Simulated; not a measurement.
**In3AsN2: a single-point run**

Wanted: a converged single-point run for In3AsN2, and a check of what comes out. The structure is shown as the input types it. The cell is built on a prototype (ordering on zincblende) and needn't be the phase found in nature.

Program: an electronic-structure code. Level of theory: density functional or hybrid calculation with the settings of its input, plane waves. These are calculated values, not measurements.

### Step 1. Starting point

It takes space group P3m1 (No. 156, trigonal). The conventional cell has a = 3.742 Å, b = 3.742 Å, c = 9.540 Å, α = 90.00°, β = 90.00°, γ = 120.00°. Around N (site symmetry 3m) lie 4 In at 2.15 to 2.25 Å. N (site symmetry 3m) is surrounded by 4 In at 2.18 to 2.24 Å. As (site symmetry 3m) has 4 In at 2.53 to 2.66 Å as nearest neighbours. Around In (site symmetry 3m) lie 4 N at 2.18 to 2.25 Å. Around In (site symmetry 3m) lie 3 N at 2.24 Å and 1 As at 2.66 Å. Around In (site symmetry 3m) lie 1 N at 2.15 Å and 3 As at 2.53 Å.

Coordinates:

```
N As In
1.0
     3.74195    0.00000    0.00000
    -1.87098    3.24063    0.00000
     0.00000    0.00000    9.54039
N As In
2 1 3
Direct
  0.00000 0.00000 0.02090
  0.33333 0.66667 0.31394
  0.66667 0.33333 0.65640
  0.33333 0.66667 0.08585
  0.66667 0.33333 0.37764
  0.00000 0.00000 0.79527
```

### Step 2. The calculation

The input, input.yaml:

```yaml
crystal:
  lattice:
    - [3.7419544511, 0.0, 0.0]
    - [-1.8709772255, 3.2406276145, 0.0]
    - [0.0, 0.0, 9.54038995]
  atoms:
    - { symbol: "N", position: [0.0, 0.0, 0.0209013064] }
    - { symbol: "N", position: [0.3333333333, 0.6666666667, 0.3139428996] }
    - { symbol: As, position: [0.6666666667, 0.3333333333, 0.6564046981] }
    - { symbol: In, position: [0.3333333333, 0.6666666667, 0.0858453288] }
    - { symbol: In, position: [0.6666666667, 0.3333333333, 0.3776379579] }
    - { symbol: In, position: [0.0, 0.0, 0.7952678092] }
kpoints:
  mp_grid: { grid: [2, 4, 6] }
hamiltonian:
  xc: r2scan
scf:
  occupations: { method: fermi_dirac, width: 0.02 }
  n_extra_bands: 5
output:
  forces: true
  stress: true
  eigenvalues: true
```

On the command line:

```
dft run input.yaml --threads 4 --pin off --max-ram 4608MiB --backend cpu --events-out ev --progress --plain --runs-dir out
```

**Question.** How will this run end, and is anything wrong with its input?

This run ends as converged, with warnings (symmetry narrowed by mesh). Its log warns: «crystal.symmetry: narrowed to the stabiliser of the k-point mesh — unitary ops 6 → 2; excluded 4 operations that carry a point of the 2×4×6 mesh (shift [0, 0 ...»

The suspect setting: kpoints.mp_grid.grid is [2, 4, 6]. Unequal divisions along equivalent axes break the crystal's symmetry in the sampling.

The test: set kpoints.mp_grid.grid to [5, 5, 5].

Time and hardware: of two timed runs behind this (inputs of 6 atoms), the shorter took 11 s of wall time and the longer 13 s, on 4 threads of Arm Neoverse N1. The hosts were shared, and the program was a development build.
